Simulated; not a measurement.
The elements of this relaxed trial crystal are hidden behind letters.

```
lattice vectors (Å)
  -2.1121    2.1121    8.9412
   2.1121   -2.1121    8.9412
   2.1121    2.1121   -8.9412
fractional positions
X 0.0000 0.0000 0.0000
Z 0.6659 0.6659 0.0000
Z 0.3341 0.3341 0.0000
Q 0.5818 0.0818 0.5000
Q 0.2500 0.7500 0.5000
Q 0.9182 0.4182 0.5000
```

The calculation used an electronic-structure code, DFT PBE, scalar-relativistic, plane waves, PAW. Settings of the last relaxation (6-atom cell): 420 eV, 12×12×12 k points, Gaussian smearing of 0.10 eV, no spin polarisation.

* Space group: I-4m2 (No. 119)
* Conventional cell: a = 4.224 Å, c = 17.882 Å
* Volume per atom: 26.59 Å³
* Density: 6.35 g/cm³
* Energy over the elements: −0.32 eV/atom
* Gap on the 12×12×12 mesh of the 6-atom cell: 0 eV (the bands meet within 0.015 eV)

Energies are uncorrected and count from the elements' standard states at the same level.

Task: X is a d-block element of period 5, Z is a d-block element of period 6 and Q is a p-block element of period 3. Which elements are they?

Result: X = Cd, Z = Hg, Q = S, so the formula is CdHg2S3. Density times volume gives a mean mass of 6.35 × 26.59/1.6605 = 101.7 u per atom, and this set has 101.6 u. Cd has 4 S at 2.57 Å; around Hg lie 4 S at 2.59 Å; S on a site of symmetry 2mm is surrounded by 2 Cd at 2.57 Å and 2 Hg at 2.59 Å; 1 more site not described. Other sets within the hints have nearly the same mass, so mass alone doesn't settle it; this one was computed.

Spin–orbit coupling, which can matter for Hg, is left out. A structure relaxed within its symmetry needn't be a true minimum.

Wall time of the runs with 6 atoms in the input, where recorded: PBE single point, 27 s; PBE cell relaxation (2 runs), 1.8 to 14 min each. They ran on one thread of Intel Xeon at 2.5 GHz (Skylake/Cascade Lake). Launch command: `dft run input.yaml --threads 1 --pin off --max-ram 2560MiB --backend cpu --events-out ev --progress --plain --runs-dir out`. This isn't a like-for-like benchmark. The hosts were shared, so the times are rough. The program was a development build.
